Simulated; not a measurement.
Two states of VClO

```
V Cl O
1.0
     3.74086    0.01092   -0.02532
     0.00953    3.26272   -0.01058
    -0.05299   -0.02536    7.83632
V Cl O
2 2 2
Direct
  0.01517 0.50250 0.13459
  0.48326 0.01103 0.90290
  0.01756 0.00726 0.34880
  0.44678 0.47916 0.67653
  0.01650 0.98206 0.95640
  0.52696 0.49391 0.04242
```

The numbers come from plane-wave PAW DFT: PBE, with U_eff = 4.85 eV on V d (all-electron-ortho-atomic projectors), 420 eV, 5×6×3 Γ-centred k points, fermi-dirac occupations (width 0.0157 eV). Nothing was relaxed.

State A: V1 up, V2 up (collinear spin). State B: V1 up, V2 down (collinear spin).

Question: Compare the two self-consistent states.

Answer: State A is lower by 3.3 meV an atom at zero smearing.

```tsv
state	free energy (meV/atom)	largest moment in a small sphere (μB)	net moment (μB/cell)	gap on mesh (eV)	pressure (GPa)	largest force (eV/Å)
A	0.0	1.57	4.00	1.49	11.4	4.08
B	3.3	1.52	0.00	1.49	11.4	4.06
```

Origin: a strained cell with displaced atoms, so it need not be a known compound. Caveats: an odd or shifted mesh can miss the band edges, so this level's true gap may be smaller; atoms or cell far from equilibrium.

Of two timed runs behind this (inputs of 6 atoms), the shorter took 88 s of wall time and the longer 1.7 min, on one thread (processor not recorded). The program was a development build.
